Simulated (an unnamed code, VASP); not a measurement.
## One calculation of MgSe, two programs

The input POSCAR:

```
MgSe
1.0
    0.0000000000      2.8156464322      2.8156464322
    2.8156464322      0.0000000000      2.8156464322
    2.8156464322      2.8156464322      0.0000000000
Mg Se
1 1
Direct
    0.0000000000      0.0000000000      0.0000000000
    0.2500000000      0.2500000000      0.2500000000
```

File INCAR.step1:

```
  ALGO = Normal
  EDIFF = 1E-4
  ENCUT = 520
  GGA = PE
  ISMEAR = 0
  LASPH = T
  LCHARG = F
  LREAL = F
  LWAVE = T
  NBANDS = 11
  NELM = 100
  PREC = Accurate
  SIGMA = 0.01
```

INCAR.step2

```
  ALGO = Normal
  EDIFF = 1E-6
  ENCUT = 520
  ISIF = 2
  ISMEAR = 0
  ISTART = 1
  LASPH = T
  LCHARG = F
  LMIXTAU = T
  LREAL = F
  LWAVE = F
  METAGGA = R2SCAN
  NBANDS = 11
  NELM = 100
  PREC = Accurate
  SIGMA = 0.01
```

File KPOINTS:

```
k-points
0
Gamma
  8 8 8
```

Input for the unnamed code:

```yaml
crystal:
  lattice:
    - [0.0, 2.8156464322, 2.8156464322]
    - [2.8156464322, 0.0, 2.8156464322]
    - [2.8156464322, 2.8156464322, 0.0]
  atoms:
    - { symbol: Mg, position: [0.0, 0.0, 0.0] }
    - { symbol: Se, position: [0.25, 0.25, 0.25] }
kpoints:
  mp_grid: { grid: [8, 8, 8] }
  band_path:
    path:
      - [0.0, 0.0, 0.0]
      - [-0.5, -0.5, 0.0]
      - [-0.375, -0.375, 0.25]
      - [-0.375, 0.0, 0.375]
      - [0.0, 0.0, 0.5]
      - [-0.5, -0.25, 0.25]
    npoints: 1
hamiltonian:
  xc: r2scan
scf:
  occupations: { method: fixed }
  n_extra_bands: 4
output:
  forces: true
  stress: true
  eigenvalues: true
```

Change from the starting cell: hydrostatic strain -5.3%.

Alike in both runs: task single point; functional r2SCAN; k mesh 8 × 8 × 8; no spin polarisation.

|  | VASP | unnamed code |
| --- | --- | --- |
| version | VASP 6.6.1 | unnamed code |
| potentials or method | VASP PAW PBE potentials, release 64 (Mg, Se) | plane waves, PAW |
| plane-wave cutoff (eV) | 520 | 500 |
| occupations | gaussian, width 0.01 eV | fixed |
| valence electrons in the cell | 8 | 26 |

```tsv
	VASP	unnamed code	unnamed code less VASP
gap on the k mesh at the Fermi level (eV)	3.71	3.71	+0.008
pressure (GPa)	11.1	11.3	+0.15
```

The two sets of potentials don't hold the same shells in valence.

Caveats: the PAW data sets were made with another functional, which shifts forces and pressure a little (VASP). A k mesh can miss the band edges.
